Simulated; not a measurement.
Input and command of a calculation (plane waves; scalar-relativistic PAW potentials unless the input names others):

```yaml
crystal:
  lattice:
    - [4.2897309197, 0.0, 0.0]
    - [-2.1448654599, 3.7150159518, 0.0]
    - [0.0, 0.0, 3.4452956993]
  atoms:
    - { symbol: Be, position: [0.3333333333, 0.6666666667, 0.0] }
    - { symbol: Be, position: [0.6666666667, 0.3333333333, 0.0] }
    - { symbol: Be, position: [0.5, 0.0, 0.5] }
    - { symbol: Be, position: [0.5, 0.5, 0.5] }
    - { symbol: Be, position: [0.0, 0.5, 0.5] }
    - { symbol: Pt, position: [0.0, 0.0, 0.0] }
basis:
  ecutwfc: 420
kpoints:
  mp_grid: { grid: [12, 12, 12] }
hamiltonian:
  xc: pbe
scf:
  occupations: { method: fermi_dirac, width: 0.3 }
  n_extra_bands: 0
  max_iter: 50
output:
  forces: true
  eigenvalues: true
  stress: true
relax:
  adjacent_minimum: "off"
  f_tol: 0.01
  max_steps: 80
  cell: { stress_tol: 0.05 }
```

```bash
dft run input.yaml --threads 1 --pin off --max-ram 2560MiB --backend cpu --events-out ev --progress --plain --runs-dir out
```

Q: What is wrong with this input?

A: The program refuses it, because of too few bands (scf.n_extra_bands: not typed → 0). Also changed, but not at fault: scf.occupations: {"method": "gaussian", "width": 0.1} → {"method": "fermi_dirac", "width": 0.3}. With the sound run's settings it is accepted.

Abridged log:
```
Error: inconsistent input (scf.n_extra_bands, scf.occupations.method): n_bands = 14 leaves no empty band above the 14 bands per channel that the deck's 28 electrons occupy, and the occupations search for the Fermi level (a smearing at a finite width, or tetrahedra): a level found among occupied bands alone can fill a metal as an insulator; raise scf.n_extra_bands until at least 15 bands are solved (omitted, it auto-derives to 21) (see scf.n_extra_bands in the input reference)
```